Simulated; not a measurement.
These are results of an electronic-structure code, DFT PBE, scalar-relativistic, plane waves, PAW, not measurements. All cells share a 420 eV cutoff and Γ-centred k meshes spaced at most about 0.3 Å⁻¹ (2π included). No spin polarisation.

All energies are static (0 K, no zero-point motion).

Compare these two cells of Sc2GaN3, each relaxed at this level.

A.

```
Sc Ga N
1.0
     3.15635    0.00000    0.00000
    -1.57817    2.73348    0.00000
     0.00000    0.00000    7.57621
Sc Ga N
2 1 3
Direct
  0.33333 0.66667 0.32667
  0.66667 0.33333 0.67333
  0.00000 0.00000 0.00000
  0.33333 0.66667 0.84194
  0.66667 0.33333 0.15806
  0.00000 0.00000 0.50000
```

B.

```
Sc Ga N
1.0
     3.37892    0.00000    0.00000
    -1.68946    2.92623    0.00000
     0.00000    0.00000    8.30133
Sc Ga N
2 1 3
Direct
  0.33333 0.66667 0.00417
  0.66667 0.33333 0.65982
  0.00000 0.00000 0.33637
  0.66667 0.33333 0.91556
  0.00000 0.00000 0.57383
  0.33333 0.66667 0.26025
```

Task: Which form is favoured at zero pressure, and by what margin per atom?

Result: A is lower, by 73 meV/atom. A has Sc and Ga ordered on rock salt sites, space group P-3m1 (No. 164), 10.9 Å³/atom and a gap of 0.84 eV on its mesh; B has Sc and Ga ordered on zinc blende sites, space group P3m1 (No. 156), 13.7 Å³/atom and a gap of 2.33 eV. Counting N atoms around Ga and Sc (those within 1.25 times the shortest such distance or 1.15 times the sum of covalent radii, 1.27 where that leaves under three), A has Sc 6, Ga 6 and B has Sc 4, Ga 4. The denser one is the lower, and pressure would at first widen the difference. In A, around Sc lie 6 N at 2.23–2.25 Å and 3 Ga at 3.07 Å; around Ga lie 6 N at 2.18 Å and 6 Sc at 3.07 Å; around N on a site of symmetry 3m lie 3 Ga at 2.18 Å and 3 Sc at 2.23 Å; 1 more site not described. In B, Sc on its first site has 4 N at 2.08–2.13 Å; Ga has 4 N at 1.97–2.05 Å; N on its first site is surrounded by 4 Sc at 2.08–2.12 Å; 3 more sites not described. Both come from invented guesses. Shaken at random and relaxed again, A came back.

Kohn–Sham gaps at this level usually fall short of measured ones. Cells without such a test can be saddle points.
